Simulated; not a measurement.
# AlIn3N4 (ordering on zincblende): the band gap by level of theory

All numbers come from a PAW code. Note: simulated data, non-magnetic, for a generated structure that need not be the stable one.

Structure: an ordered 8-atom cell of AlIn3N4 on the zincblende lattice (Amm2), at its r2SCAN minimum. It is orthorhombic, Amm2 (No. 38); a = 3.412 Å, b = 6.858 Å, c = 9.705 Å in the conventional setting, 14.19 Å³ an atom. Al has 4 N at 1.92–2.00 Å; In has 4 N at 2.11–2.21 Å; In has 4 N at 2.10–2.16 Å; N has 2 Al at 2.00 Å and 2 In at 2.21 Å; N has 1 Al at 1.92 Å and 3 In at 2.16 Å; N has 4 In at 2.10–2.11 Å.

```cif
data_structure
_symmetry_space_group_name_H-M 'Amm2'
_symmetry_Int_Tables_number 38
_cell_length_a 3.4123
_cell_length_b 6.8582
_cell_length_c 9.7050
_cell_angle_alpha 90.000
_cell_angle_beta 90.000
_cell_angle_gamma 90.000
_cell_volume 227.11
loop_
_atom_site_label
_atom_site_type_symbol
_atom_site_symmetry_multiplicity
_atom_site_Wyckoff_symbol
_atom_site_fract_x
_atom_site_fract_y
_atom_site_fract_z
_atom_site_occupancy
Al1 Al 2 a 0.00000 0.50000 0.49875 1
In1 In 4 e 0.50000 0.25082 0.75028 1
In2 In 2 a 0.00000 0.50000 0.99831 1
N1 N 2 b 0.50000 0.50000 0.60589 1
N2 N 4 d 0.00000 0.22895 0.88570 1
N3 N 2 b 0.50000 0.50000 0.12509 1
```

Relaxed lattice by functional, symmetry kept:
```
functional  k mesh  a (Å)  b (Å)  c (Å)  volume (Å³/atom)
       PBE   8×4×4  3.444  6.920  9.794             14.59
    r2SCAN   6×4×4  3.412  6.858  9.705             14.19
```

On this one geometry the levels give:
```json
{"level": "PBE", "k mesh": "8×6×6", "gap (eV)": "0.21", "kind": "direct", "edges": "Γ", "least direct gap (eV)": "0.21"}
{"level": "PBE+SOC", "k mesh": "8×6×6", "gap (eV)": "0.22", "kind": "direct", "edges": "Γ", "least direct gap (eV)": "0.22"}
{"level": "r2SCAN", "k mesh": "8×6×6", "gap (eV)": "0.53", "kind": "direct", "edges": "Γ", "least direct gap (eV)": "0.53"}
{"level": "HSE06", "k mesh": "4×4×4", "gap (eV)": "1.21", "kind": "direct", "edges": "Γ", "least direct gap (eV)": "1.21"}
{"level": "PBE0", "k mesh": "4×4×4", "gap (eV)": "1.86", "kind": "direct", "edges": "Γ", "least direct gap (eV)": "1.86"}
```
PBE, PBE+SOC: smearing of 0.02 eV; the others have fixed occupations.
Wave cutoffs: 420 eV, 500 eV (r2SCAN).

HSE06 gives a direct gap of 1.21 eV at Γ. Spin-orbit coupling changes the PBE gap by +0.003 eV, to 0.22 eV. With so small a gap spin-orbit coupling can invert the bands, which the size of the gap doesn't show: the edges may have crossed and parted again.

r2SCAN covers 32 % of the step from PBE to HSE06, while HSE06 needs about 4 times r2SCAN's rough cost (on a coarser mesh). For gaps to 0.1 eV, spin-orbit coupling (up to 0.01 eV here) can be left out. All these functionals give a gap of the same kind, direct.

Only the levels marked +SOC include spin-orbit coupling.

Cost: 7 timed runs behind this (inputs of 8 atoms) took 15 s to 2.1 min of wall time each (median 38 s), on 4 threads of Arm Neoverse V1. Of these: PBE band structure, 15 s; r2SCAN single point, 30 s; r2SCAN relaxation, 38 s; PBE relaxation, 38 s; PBE0 single point, 2 min; HSE06 single point, 2.1 min. Launch command: `dft run input.yaml --threads 4 --pin off --max-ram 6451MiB --backend cpu --events-out ev --progress --plain --runs-dir out`. This isn't a like-for-like benchmark. The hosts were shared, so the times are rough. The program was a development build.
